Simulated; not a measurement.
**LaNbO4 (scheelite): a single-point run**

Aim: a sound single-point run of LaNbO4 (scheelite). The structure is shown as the input types it.

Computed with an electronic-structure code (Kohn-Sham DFT, with the functional, basis and potentials that each input names (as first typed), unless a step's input says otherwise).

1 further run of the same task is left out (it didn't finish).

## Step 1: Starting point

Symmetry: I4_1/a, No. 88, tetragonal system. The conventional cell has a = 5.432 Å, b = 5.432 Å, c = 11.740 Å, α = 90.00°, β = 90.00°, γ = 90.00°. Around Nb (site symmetry -4) lie 4 O at 1.88 Å. Around La (site symmetry -4) lie 8 O at 2.52 to 2.53 Å. Around O (site symmetry 1) lie 1 Nb at 1.88 Å and 2 La at 2.52 to 2.53 Å.

Structure file:

```
CELL_PARAMETERS angstrom
-2.71610 2.71610 5.86998
2.71610 -2.71610 5.86998
2.71610 2.71610 -5.86998
ATOMIC_POSITIONS crystal
Nb 0.25000 0.75000 0.50000
Nb 0.50000 0.50000 0.00000
La 0.75000 0.25000 0.50000
La 0.00000 0.00000 0.00000
O 0.08928 0.99315 0.41242
O 0.58073 0.67685 0.58758
O 0.74315 0.83073 0.40388
O 0.42685 0.33928 0.59612
O 0.66072 0.25685 0.08758
O 0.16927 0.57315 0.91242
O 0.00685 0.41927 0.09612
O 0.32315 0.91072 0.90388
```

## Step 2: Running it

input.yaml reads:

```yaml
crystal:
  lattice:
    - [-2.7161015597, 2.7161015597, 5.8699776573]
    - [2.7161015597, -2.7161015597, 5.8699776573]
    - [2.7161015597, 2.7161015597, -5.8699776573]
  atoms:
    - { symbol: Nb, position: [0.25, 0.75, 0.5] }
    - { symbol: Nb, position: [0.5, 0.5, 0.0] }
    - { symbol: La, position: [0.75, 0.25, 0.5] }
    - { symbol: La, position: [0.0, 0.0, 0.0] }
    - { symbol: O, position: [0.089275829325, 0.99315084805, 0.412423454625] }
    - { symbol: O, position: [0.580727393425, 0.6768523747, 0.587576545375] }
    - { symbol: O, position: [0.74315084805, 0.830727393425, 0.403875018725] }
    - { symbol: O, position: [0.4268523747, 0.339275829325, 0.596124981275] }
    - { symbol: O, position: [0.660724170675, 0.25684915195, 0.087576545375] }
    - { symbol: O, position: [0.169272606575, 0.5731476253, 0.912423454625] }
    - { symbol: O, position: [0.00684915195, 0.419272606575, 0.096124981275] }
    - { symbol: O, position: [0.3231476253, 0.910724170675, 0.903875018725] }
basis:
  ecutwfc: 420
  ecutrho_ratio: 4
kpoints:
  mp_grid: { grid: [6, 6, 6] }
hamiltonian:
  xc: pbe
  hubbard: { sites: [{ species: La, l: f, u_eff: 40.0 }] }
scf:
  occupations: { method: gaussian, width: 0.05 }
  max_iter: 80
output:
  forces: true
  stress: true
```

Started as:

```
dft run input.yaml --threads 4 --pin off --max-ram 8192MiB --backend cpu --events-out ev --progress --plain --runs-dir out
```

What it wrote:

```text
Warning: RAYON_NUM_THREADS=4 ignored (pool sized by the plan → 4); use --threads N
Nb: projections on atomic orbitals take those of the free atom [Ar 3d10] 4s2 4p6 4d4 5s1, of charge +0.00 (hamiltonian.pseudopotentials.projection_atoms); the dataset's partial waves leave at most 4.9e-6 of an orbital's norm unspanned inside its sphere
La: projections on atomic orbitals take those of the free atom [Kr 4d10] 4f0 5s2 5p6 5d1 6s2, of charge +0.00 (hamiltonian.pseudopotentials.projection_atoms); the dataset's partial waves leave at most 1.9e-5 of an orbital's norm unspanned inside its sphere
O: projections on atomic orbitals take those of the free atom [He] 2s2 2p4, of charge +0.00 (hamiltonian.pseudopotentials.projection_atoms); the dataset's partial waves leave at most 1.9e-8 of an orbital's norm unspanned inside its sphere
Engine: dft, aarch64-unknown-linux-gnu
Pseudopotentials: kind: paw
Pseudopotential: Nb, paw, valence charge 13, recommended cutoff 420 eV (normal), Nb.paw
Pseudopotential: La, paw, valence charge 11, recommended cutoff 420 eV (normal), La.paw
Pseudopotential: O, paw, valence charge 6, recommended cutoff 420 eV (normal), O.paw
Functional definition: PBE
  parameter kappa = 0.804
  parameter beta = 0.06672455060314922
  exchange = pbe_x(kappa = kappa, mu = beta*pi^2/3)
  correlation = pbe_c(beta = beta)
Crystal: 12 atoms, lattice volume = 173.216 Å³
Basis set: ecut = 420 eV, 3419 PW (Γ), exchange–correlation on 96×96×96 points (8 copies of the dense FFT grid, shifted against one another)
Bands: 60, of which v1, the nominal top of the filled ones, is band 48 counted from 1 (47 counted from 0)
Symmetry: 8 space group operations
Space group: I41/a (ITA 88), of the structure as read, at distance tolerance 5.6e-5 Å
k-points: 36 of 216
Non-local potential: Nb, projectors of the file, l = 0: 3, l = 1: 2, l = 2: 2, l = 3: 1
Non-local potential: La, projectors of the file, l = 0: 3, l = 1: 2, l = 2: 2, l = 3: 3
Non-local potential: O, projectors of the file, l = 0: 2, l = 1: 2, l = 2: 1
PAW form: soft (Blöchl's): semilocal exchange-correlation on the pseudo side does not see the compensation charge
PAW one-centre angular grid: Nb, 590 points (default); XC on 64 Gauss nodes
PAW one-centre angular grid: La, 590 points (default); XC on 64 Gauss nodes
PAW one-centre angular grid: O, 110 points (default); XC on 64 Gauss nodes
Initial density: superposition of atomic densities (chi_scale 0.1, normalization cell, long waves of neutral atoms under a Hubbard term (reshape's long-wave potential 0.01 eV rms, cloud 2.73 Å wide))
Initial wavefunctions: pseudopotential atomic-orbital guess
Functional: x = pbe(κ = 0.804, μ = 0.2195149727645171), c = pbe(β = 0.06672455060314922)
SCF iter   1: F=—  HF=-26162.425481 eV  |F-HF|=—  |Δ(HF+E_count)|=         —  Δρ=7.23e-2  dr2=1.47e1  ethr=3.10e-3  ⟨swp⟩=10.1  Hψ=10942  notcnv=0
preconditioner: auto → Resta (q_TF=auto, 2.473 Å⁻¹)  ε∞=4.5  [insulator: Δε(μ)=4.907 eV  Ē_g=13.149 eV  σ=0.050 eV  W_gap=1.00  n_scr=36 (ndim 8)  ℏωp=24.6 eV  f_vac=0.000  D(μ)=0.00/eV (n_scr^D=0)  ε∞_Penn≈4.5]
SCF iter   2: F=—  HF=-26159.838145 eV  |F-HF|=—  |Δ(HF+E_count)|=    2.59e0  Δρ=4.29e-2  dr2=1.91e0  ethr=3.10e-3  ⟨swp⟩=4.6  Hψ=5648  notcnv=0  defer=231
SCF iter   3: F=—  HF=-26159.623393 eV  |F-HF|=—  |Δ(HF+E_count)|=   2.15e-1  Δρ=1.85e-2  dr2=6.54e-1  ethr=1.99e-3  ⟨swp⟩=3.2  Hψ=3271  notcnv=0  defer=231
SCF iter   4: F=—  HF=-26159.587446 eV  |F-HF|=—  |Δ(HF+E_count)|=   3.59e-2  Δρ=4.20e-3  dr2=4.01e-2  ethr=6.82e-4  ⟨swp⟩=4.3  Hψ=4120  notcnv=0  defer=231
SCF iter   5: F=—  HF=-26159.601764 eV  |F-HF|=—  |Δ(HF+E_count)|=   1.43e-2  Δρ=1.71e-3  dr2=6.22e-3  ethr=4.18e-5  ⟨swp⟩=3.1  Hψ=4901  notcnv=0  defer=245
SCF iter   6: F=—  HF=-26159.604243 eV  |F-HF|=—  |Δ(HF+E_count)|=   2.48e-3  Δρ=6.93e-4  dr2=1.63e-3  ethr=6.48e-6  ⟨swp⟩=2.8  Hψ=4146  notcnv=0  defer=247
SCF iter   7: F=—  HF=-26159.604279 eV  |F-HF|=—  |Δ(HF+E_count)|=   3.63e-5  Δρ=2.75e-4  dr2=2.39e-4  ethr=1.69e-6  ⟨swp⟩=2.7  Hψ=3093  notcnv=0  defer=247
SCF iter   8: F=—  HF=-26159.604330 eV  |F-HF|=—  |Δ(HF+E_count)|=   5.04e-5  Δρ=6.25e-5  dr2=7.04e-6  ethr=2.49e-7  ⟨swp⟩=2.9  Hψ=4063  notcnv=0  defer=247
SCF iter   9: F=—  HF=-26159.604154 eV  |F-HF|=—  |Δ(HF+E_count)|=   1.76e-4  Δρ=1.08e-5  dr2=3.32e-7  ethr=7.33e-9  ⟨swp⟩=3.1  Hψ=4120  notcnv=0  defer=247
SCF iter  10: F=-26159.604154 eV  HF=-26159.604154 eV  |F-HF|=4.95e-9  |Δ(HF+E_count)|=   9.39e-8  Δρ=3.86e-6  dr2=1.51e-8  ethr=1.04e-10  ⟨swp⟩=6.0  Hψ=9750  notcnv=0
SCF 1 converged in 10 iterations: F = -26159.604154 eV  dr2 = 1.51e-8
SCF converged after 10 iterations
Free energy (F): -26159.604154 eV
Harris-Foulkes:  -26159.604154 eV  (|F-HF|=4.95e-9)
Internal energy: -26159.604154 eV  (E = F + TS)
E sigma→0 (E₀):  -26159.604154 eV
Fermi energy:    10.572039 eV
--- Per-component energies (eV) ---
  E_band       = -397.950572
  E_kinetic    = 2575.046259
  E_local      = -5520.641040  (includes V_loc(G=0)·N_el)
  E_nonlocal   = 804.729941
  E_hartree    = 1921.553975
  E_xc         = -1223.735612
  E_vxc        = -1478.169813  (∫ρ·V_xc dr)
  E_hubbard    = 0.780678  (on-site DFT+U / exact-exchange correction)
  E_vhub       = 0.779358  (the Hubbard potential's part of the band-sum identity)
  E_paw        = -18239.168570  (= ΣΔE_a)
  E_vpaw       = -622.815672  (= ΣTr[D̂ρ^β])
  E_aug_tail   = 0.019538  (compensation charges beyond the density's cutoff)
  E_ewald      = -6478.189321
  E_smearing   = -0.000000  (= −TS)
  E_closure    = 0.000000  (closes the sum)
  Σ components = -26159.604154   (vs F -26159.604154, Δ=0.00e0)
--- Forces (eV/Å), atoms counted from 1 ---
  atom   1  Nb    -0.00000000     0.00000000     0.00000000
  atom   2  Nb    -0.00000000    -0.00000000     0.00000000
  atom   3  La     0.00000000     0.00000000     0.00000000
  atom   4  La    -0.00000000     0.00000000     0.00000000
  atom   5  O     -0.17422455     0.39845641    -0.16323158
  atom   6  O      0.17422455    -0.39845641    -0.16323158
  atom   7  O     -0.39845641    -0.17422455    -0.16323158
  atom   8  O      0.39845641     0.17422455    -0.16323158
  atom   9  O      0.17422455    -0.39845641     0.16323158
  atom  10  O     -0.17422455     0.39845641     0.16323158
  atom  11  O      0.39845641     0.17422455     0.16323158
  atom  12  O     -0.39845641    -0.17422455     0.16323158
  max |Σ_I F_I| component: 8.33e-17 eV/Å
--- Stress (GPa, compression-positive) ---
        4.636122       0.000000       0.000000
       -0.000000       4.636122       0.000000
       -0.000000      -0.000000       5.447651
  P = ⅓ Tr σ = 4.9066 GPa (49.066 kbar)
Occupation matrices written to <dir>
```

Run time: 10 s. Hardware: 4 threads of Arm Neoverse V1, shared host; peak memory 1.1 GiB.

## Step 3: Checking the result

The run converged and reported no error. Convergence says nothing about whether the input makes sense.

Look at the input: hamiltonian.hubbard.sites is [{species: La, l: f, u_eff: 40.0}]. The U is far outside the few eV that correlated shells need; it reshapes the shell's occupations.

The test: delete hamiltonian.hubbard.sites.

## Step 4: A check with that setting changed

Level of this run: DFT PBE, scalar-relativistic, plane waves, PAW.

Besides the cure, the input differs in scf.max_iter, kpoints.band_path, scf.n_extra_bands, output requests.

input.yaml reads:

```yaml
crystal:
  lattice:
    - [-2.7161015597, 2.7161015597, 5.8699776573]
    - [2.7161015597, -2.7161015597, 5.8699776573]
    - [2.7161015597, 2.7161015597, -5.8699776573]
  atoms:
    - { symbol: Nb, position: [0.25, 0.75, 0.5] }
    - { symbol: Nb, position: [0.5, 0.5, 0.0] }
    - { symbol: La, position: [0.75, 0.25, 0.5] }
    - { symbol: La, position: [0.0, 0.0, 0.0] }
    - { symbol: O, position: [0.0892758293, 0.9931508481, 0.4124234546] }
    - { symbol: O, position: [0.5807273934, 0.6768523747, 0.5875765454] }
    - { symbol: O, position: [0.7431508481, 0.8307273934, 0.4038750187] }
    - { symbol: O, position: [0.4268523747, 0.3392758293, 0.5961249813] }
    - { symbol: O, position: [0.6607241707, 0.2568491519, 0.0875765454] }
    - { symbol: O, position: [0.1692726066, 0.5731476253, 0.9124234546] }
    - { symbol: O, position: [0.0068491519, 0.4192726066, 0.0961249813] }
    - { symbol: O, position: [0.3231476253, 0.9107241707, 0.9038750187] }
basis:
  ecutwfc: 420
  ecutrho_ratio: 4
kpoints:
  mp_grid: { grid: [6, 6, 6] }
  band_path:
    path:
      - [[0.0, 0.0, 0.0], [0.0, 0.0, 0.5], [0.25, 0.25, 0.25], [0.0, 0.5, 0.0], [0.0, 0.0, 0.0], [0.5, 0.5, -0.5], [0.3035253, 0.6964747, -0.3035253]]
      - [[-0.3035253, 0.3035253, 0.3035253], [0.0, 0.0, 0.0]]
      - [[0.0, 0.0, 0.5], [-0.1070506, 0.1070506, 0.5]]
      - [[0.5, 0.5, -0.1070506], [0.5, 0.5, -0.5]]
    npoints: 10
hamiltonian:
  xc: pbe
scf:
  occupations: { method: gaussian, width: 0.05 }
  n_extra_bands: 37
output:
  forces: true
  stress: true
  eigenvalues: true
  populations: true
  hubbard: { sites: [{ species: La, l: f }] }
  dos: { projected: true, de: 0.02, nscf_kmesh: { grid: [9, 9, 9] } }
  bader: false
  write_density: true
  write_potential: true
  elf: true
  volumetric_format: npy
```

Started as:

```
dft run input.yaml --threads 4 --pin off --max-ram 8192MiB --backend cpu --events-out ev --progress --plain --runs-dir out
```

From the output:

```text
[...]
Basis set: ecut = 420 eV, 3419 PW (Γ), exchange–correlation on 96×96×96 points (8 copies of the dense FFT grid, shifted against one another)
[...]
k-points: 36 of 216
[...]
SCF iter   1: F=—  HF=-26162.355171 eV  |F-HF|=—  |Δ(HF+E_count)|=         —  Δρ=2.04e-3  dr2=4.45e-3  ethr=1.77e-3  ⟨swp⟩=5.8  Hψ=11990  notcnv=0  defer=241
preconditioner: auto → Resta (q_TF=auto, 2.473 Å⁻¹)  ε∞=4.5  [insulator: Δε(μ)=4.134 eV  Ē_g=13.196 eV  σ=0.050 eV  W_gap=1.00  n_scr=36 (ndim 8)  ℏωp=24.6 eV  f_vac=0.028  D(μ)=0.00/eV (n_scr^D=0)  ε∞_Penn≈4.5]
SCF iter   2: F=—  HF=-26162.360472 eV  |F-HF|=—  |Δ(HF+E_count)|=   5.30e-3  Δρ=1.15e-3  dr2=9.25e-4  ethr=4.63e-6  ⟨swp⟩=2.5  Hψ=5252  notcnv=0  defer=385
[...]
SCF iter   5: F=—  HF=-26162.361470 eV  |F-HF|=—  |Δ(HF+E_count)|=   1.55e-4  Δρ=2.73e-5  dr2=1.46e-6  ethr=1.51e-8  ⟨swp⟩=2.1  Hψ=3168  notcnv=0  defer=385
SCF iter   6: F=-26162.361472 eV  HF=-26162.361472 eV  |F-HF|=8.70e-8  |Δ(HF+E_count)|=   1.42e-6  Δρ=6.22e-6  dr2=7.15e-8  ethr=1.04e-10  ⟨swp⟩=12.4  Hψ=21624  notcnv=0
[...]
SCF converged after 6 iterations
Free energy (F): -26162.361472 eV
[...]
E sigma→0 (E₀):  -26162.361472 eV
Fermi energy:    10.380799 eV
[...]
  P = ⅓ Tr σ = 0.0007 GPa (0.007 kbar)
[...]
```

Run time: 42 s. Hardware: 4 threads of Arm Neoverse V1, shared host; peak memory 1.3 GiB.

The maps below are laid out on this run's own conventional cell (a, b, c = 5.432, 5.432, 11.740 Å).

Density in a lattice plane of the grid's cell (edges 5.43 and 11.74 Å, at 0.000 of the third edge), which holds Nb and La.

Ten even steps from '0' (0.02 e/Å³) to '9' (4.61 e/Å³):
```
331000000013
000000000000
000000000000
000013331000
000023232000
000013331000
000000000000
000100000100
741000000014
992000000029
740000000004
000000000000
000000000000
000004740000
000029992000
000014741000
000100000100
000000000000
331000000013
232000000023
```
Columns run along the first of these edges and rows up along the second, over one cell in 12 and 20 even steps from the bottom left corner. Atoms in the plane (fractional): Nb at (0.50, 0.25), Nb at (0.00, 0.50), La at (0.50, 0.75), La at (0.00, 0.00).

ELF in the same plane.

Ten even steps from ' ' (0.01) to '@' (0.85):
```
%%@@##              ##@@
**--                  --
          --**--        
        ##@@%%@@##      
      ::@@++  ++@@::    
        ##@@%%@@##      
  ..--::..--**--..::--..
  ..**%%**..  ..**%%**..
@@##::##**::  ::**##::##
  %%==....      ....==%%
@@%%::              ::%%
    ..              ..  
        ..      ..      
        ::%%@@%%::      
    ....==%%  %%==....  
  ::**##::##@@##::##**::
  ..**%%**..  ..**%%**..
**--..::--..  ..--::..--
%%@@##              ##@@
  ++@@::          ::@@++
```
Columns run along the first of these edges and rows up along the second, over one cell in 12 and 20 even steps from the bottom left corner. Atoms in the plane (fractional): Nb at (0.50, 0.25), Nb at (0.00, 0.50), La at (0.50, 0.75), La at (0.00, 0.00).

Both are smooth fields of the valence electrons: close to the nuclei they are not physical.

Outside the cores ELF peaks at 0.85 in the shell around O, 0.6 Å from O; 0.84 beside O, off the lines to its neighbours, 0.6 Å from O.

| run | ending | energy change | pressure (GPa) | gap (eV) | force (eV/Å) | cycles | time |
| --- | --- | --- | --- | --- | --- | --- | --- |
| first try | converged | +229.8 meV/atom (U changed: no physical gain or loss) | 4.9 | 4.18 | 0.46 | 10 | 10 s |
| second try | converged | 0 | 0.0 | 4.16 | 0.00 | 6 | 42 s |

## Step 5: Outcome

```
                           quantity                     value
                          first try  converged, 10 SCF cycles
                 fault in the input              unphysical U
                         second try   converged, 6 SCF cycles
energy (zero set by the potentials)            -26162.3615 eV
                           pressure                  0.00 GPa
                    gap on the mesh                   4.16 eV
                      largest force                0.000 eV/Å
```

What this shows: Both runs converge, but their results differ; on mending, the pressure goes from 4.9 to 0.0 GPa, the gap on the mesh goes from 4.18 to 4.16 eV, the largest force goes from 0.46 to 0.00 eV/Å. Only the second answers the question as it was meant. The gap of the reference lacks spin-orbit coupling, though the cell holds La.
